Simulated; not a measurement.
An input (plane waves, PAW) for rocksalt-structured LaS that has something wrong with it:

```yaml
crystal:
  lattice:
    - [0.0, 2.9411816581, 2.9411816581]
    - [2.9411816581, 0.0, 2.9411816581]
    - [2.9411816581, 2.9411816581, 0.0]
  atoms:
    - { symbol: La, position: [0.5, 0.5, 0.5] }
    - { symbol: S, position: [0.0, 0.0, 0.0] }
basis:
  ecutwfc: 420
  ecutrho_ratio: 4
kpoints:
  mp_grid: { grid: [10, 10, 10] }
hamiltonian:
  xc: pbe
scf:
  max_iter: 80
output:
  forces: true
  stress: true
```

Launched as:
```sh
dft run input.yaml --threads 2 --pin off --max-ram 3072MiB --backend cpu --events-out ev --progress --plain --runs-dir out
```

Task: What is wrong with it?

Result: No occupation method. Against the sound input: scf.occupations: {"method": "gaussian", "width": 0.05} → null (the cap on iterations is only a precaution).

What the program printed:

```
Error: YAML parse error: `scf.occupations.method` is required: fixed only where the cell keeps a band gap throughout the run, explicit beside scf.occupations.values (under evaluate: without them), else a smearing such as fermi_dirac (scf.occupations.width is optional; its entry in the input reference gives the default)
```

The input was refused before any iteration. Run time: 0.04 s on 2 threads of Arm Neoverse N1, with other jobs on the host, peak memory 0.022 GiB. The run before the change (PBE, 420 eV, 10×10×10 mesh) gave:

```tsv
run	P (GPa)	gap on the mesh (eV)	cell moment (μB)	largest force component (eV/Å)
sound	0.0	metal	–	0.000
```

The start was a prototype's sites filled with these elements; the Crystallography Open Database holds the compound in this structure.

Of that run: The cell is a metal with an odd number of electrons, and spin polarisation wasn't tried.
